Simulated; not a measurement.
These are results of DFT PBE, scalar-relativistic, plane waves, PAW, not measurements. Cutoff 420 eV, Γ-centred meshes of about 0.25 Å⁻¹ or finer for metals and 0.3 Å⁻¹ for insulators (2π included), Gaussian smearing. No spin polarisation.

Relaxed structures of Si5As3, with energies over the first row. Coordination counts As atoms around Si (those within 1.25 times the shortest such distance or 1.15 times the sum of covalent radii, 1.27 where that leaves under three; a plus sign parts nearer from farther groups; the shortest distance is added where it exceeds 1.18 times the sum of covalent radii; a slash parts the counts of unlike sites).

| # | form | sites | V (Å³/atom) | coordination | ΔE (meV/atom) |
| --- | --- | --- | --- | --- | --- |
| 1 | P-31m | Si 6k, 4h; As 6k | 22.3 | Si 1/3 | 0 |
| 2 | P-43m | Si 1a, 4e; As 3c | 22.2 | Si 3/12 from 4.0 Å | 278 |

A further structure, relaxed alike:

```cif
data_structure
_symmetry_space_group_name_H-M 'P 1'
_symmetry_Int_Tables_number 1
_cell_length_a 3.7506
_cell_length_b 3.7506
_cell_length_c 32.1590
_cell_angle_alpha 90.000
_cell_angle_beta 90.000
_cell_angle_gamma 120.000
_cell_volume 391.77
loop_
_atom_site_label
_atom_site_type_symbol
_atom_site_fract_x
_atom_site_fract_y
_atom_site_fract_z
_atom_site_occupancy
Si1 Si 0.00000 0.00000 0.03634 1
Si2 Si 0.00000 0.00000 0.96366 1
Si3 Si 0.00000 0.00000 0.30528 1
Si4 Si 0.33333 0.66667 0.33124 1
Si5 Si 0.33333 0.66667 0.40436 1
Si6 Si 0.00000 0.00000 0.23217 1
Si7 Si 0.00000 0.00000 0.69472 1
Si8 Si 0.66667 0.33333 0.66876 1
Si9 Si 0.66667 0.33333 0.59564 1
Si10 Si 0.00000 0.00000 0.76783 1
As1 As 0.66667 0.33333 0.93025 1
As2 As 0.33333 0.66667 0.06975 1
As3 As 0.66667 0.33333 0.19859 1
As4 As 0.66667 0.33333 0.43794 1
As5 As 0.33333 0.66667 0.80141 1
As6 As 0.33333 0.66667 0.56206 1
```

Task: Place it among the others.

Result: It is the lowest, 22 meV/atom below row 1, with space group P-3m1 (No. 164) and 24.5 Å³/atom. Counting As atoms around Si, this cell has Si 3/3+3 from 4.1 Å and row 1 has Si 1/3. This cell and row 1 both hold Si–Si nets. Si on its first site is surrounded by 1 Si at 2.34 Å and 3 As at 2.42 Å; Si on its second site is surrounded by 4 Si at 2.32–2.35 Å; Si on its third site is surrounded by 4 Si at 2.32–2.35 Å; around As on its first site lie 3 Si at 2.42 Å; 4 more sites not described.

No dispersion correction is applied, so the spacing and binding between layers, chains or molecules are poorly described (P-3m1), and this can change margins and order among such cells. In P-43m an odd number of electrons in the primitive cell allows no gap without spin; a larger cell or a magnetic state could open one. With atoms moved at random, row 1 and the further cell came back. Row 2 had no clear such test and can be a saddle point. Some candidate types were left out of the draw beforehand, so a known form may be missing.

Wall time of the runs, where recorded: PBE cell relaxation (3 runs, 8 to 16 atoms), 57 s to 6.4 min each on one thread; PBE phonon run, 33 min on 3 threads. They ran on Intel Xeon Platinum 8259CL (Skylake/Cascade Lake). Launch command of the longest: `dft run input.yaml --threads 3 --pin off --max-ram 7680MiB --backend cpu --events-out ev --progress --plain --runs-dir out`. The times give a sense of scale, and aren't a controlled comparison. The hosts were shared, and the program was a development build.
